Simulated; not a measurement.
Steps from a short run of molecular dynamics on a 2×2×1 supercell (16 atoms) of BP (wurtzite), relaxed with r2SCAN; forces from r2SCAN, 3×3×4 mesh, Fermi-Dirac smearing of 0.052 eV, constant energy and volume (NVE), started at 600 K. Spin polarisation is off, nuclei are classical, and the run is far too short for thermal averages. The structure comes from a prototype and may be hypothetical.

Cell vectors in Å:
```
 6.3816  0.0000  0.0000
-3.1908  5.5267  0.0000
 0.0000  0.0000  5.2954
```

Task: At 24 fs positions (Å), velocities (Å/fs) and forces (eV/Å) are
```
B   0.0719  1.8334 -0.0133    0.0020  0.0039 -0.0009    0.0387 -0.0582  0.3943
B   1.5340  1.0208  2.7380   -0.0104  0.0092  0.0058    0.4331 -1.0293 -0.7349
P  -0.0908  1.8452  1.9999   -0.0021 -0.0007  0.0007    0.8930  0.5540 -0.4651
P   1.6729  0.8005  4.7540    0.0026 -0.0001 -0.0023   -0.7684  1.8987 -2.1239
B  -1.5519  4.5141 -0.0067    0.0026  0.0005 -0.0018   -0.2934  0.0223 -0.0890
B  -0.0698  3.7190  2.6042    0.0016  0.0007  0.0031   -0.0473 -0.2119  0.3091
P  -1.6398  4.7113  1.9303   -0.0016 -0.0028  0.0005    0.1550 -1.0447  1.3960
P   0.0902  3.6926  4.5710    0.0000 -0.0029 -0.0002   -0.9000 -0.3828  0.8969
B   3.2216  1.8450 -0.0039   -0.0018 -0.0023 -0.0010   -0.1512  0.1508  0.0508
B   4.7553  0.8633  2.6128    0.0073  0.0001 -0.0089   -0.1112  0.1373  0.7266
P   3.1832  1.7922  1.9610    0.0004  0.0006  0.0008   -0.1941  1.1815  0.7759
P   4.8332  0.9666  4.6020    0.0009  0.0028  0.0029   -0.2710  0.0920  0.2302
B   1.5934  4.6998  0.0342   -0.0001  0.0018  0.0020    0.2196 -0.7843 -0.3600
B   3.2052  3.6832  2.6412   -0.0017  0.0043  0.0071   -0.0440 -0.2640 -0.1623
P   1.5749  4.5442  2.0193   -0.0015 -0.0014 -0.0023    0.1375  0.5124 -1.0278
P   3.1406  3.7287  4.6221    0.0014 -0.0019 -0.0019    0.9037 -0.7740  0.1831
```
Where are the atoms one step (2 fs) later, and what forces do they feel?

Result:
```
B   0.0759  1.8412 -0.0145    0.0374 -0.2293  0.4808
B   1.5139  1.0374  2.7483    0.8517 -1.3341 -0.9271
P  -0.0944  1.8440  2.0010    1.0177  0.8020 -0.6007
P   1.6776  0.8015  4.7480   -0.9379  1.8817 -1.9758
B  -1.5472  4.5152 -0.0106   -0.3820 -0.0416 -0.0188
B  -0.0666  3.7201  2.6110   -0.1810 -0.2329  0.2011
P  -1.6429  4.7050  1.9321    0.1773 -0.7764  1.4172
P   0.0896  3.6867  4.5711   -0.7882 -0.1673  0.9362
B   3.2177  1.8407 -0.0057   -0.0534  0.2739  0.1022
B   4.7697  0.8636  2.5963   -0.5132  0.0662  1.0609
P   3.1839  1.7942  1.9631   -0.2964  1.1776  0.7920
P   4.8349  0.9723  4.6079   -0.2340 -0.0307  0.0097
B   1.5936  4.7021  0.0376    0.2598 -0.8632 -0.4988
B   3.2018  3.6914  2.6552   -0.0079 -0.4319 -0.4841
P   1.5721  4.5418  2.0140    0.2369  0.5493 -0.8924
P   3.1439  3.7245  4.6185    0.8133 -0.6433  0.3978
```
The temperature goes from 202.8 to 180.0 K.

Task: At 40 fs the positions in Å are
```
B    0.099   1.851   0.023
B    1.502   1.002   2.710
P   -0.082   1.869   1.986
P    1.672   0.862   4.654
B   -1.556   4.526  -0.023
B   -0.069   3.705   2.657
P   -1.656   4.647   1.986
P    0.065   3.651   4.604
B    3.203   1.848   0.001
B    4.776   0.869   2.610
P    3.176   1.841   2.001
P    4.841   1.000   4.642
B    1.620   4.642  -0.001
B    3.178   3.691   2.669
P    1.563   4.545   1.959
P    3.188   3.681   4.615
```
What are the forces, and how far does the free energy (smearing included) lie above that of step 0, with the atoms on their sites?

Result: 23.3 meV an atom; forces in eV/Å:
```
B   -0.377  -0.394  -0.174
B    0.961  -0.796  -0.922
P    0.723   0.028   0.011
P   -0.874   0.349  -0.015
B   -0.127   0.503   0.436
B    0.134  -0.099  -0.356
P    0.412   0.137   0.021
P   -0.245   0.612   0.545
B    0.303   0.080   0.268
B   -0.519   0.363   0.691
P   -0.283  -0.081  -0.086
P   -0.134  -1.141  -0.353
B   -0.022   0.022  -0.337
B   -0.122  -0.336  -0.521
P    0.106   0.601   0.382
P    0.064   0.152   0.409
```

Timing: the r2SCAN dynamics run behind this (16 atoms in its input) needed 5.5 min of wall time on 4 threads of Arm Neoverse N1. Command: `dft run input.yaml --threads 4 --pin off --max-ram 3686MiB --backend cpu --events-out ev --progress --plain --runs-dir out`. The host was shared with other jobs. The program was a development build.
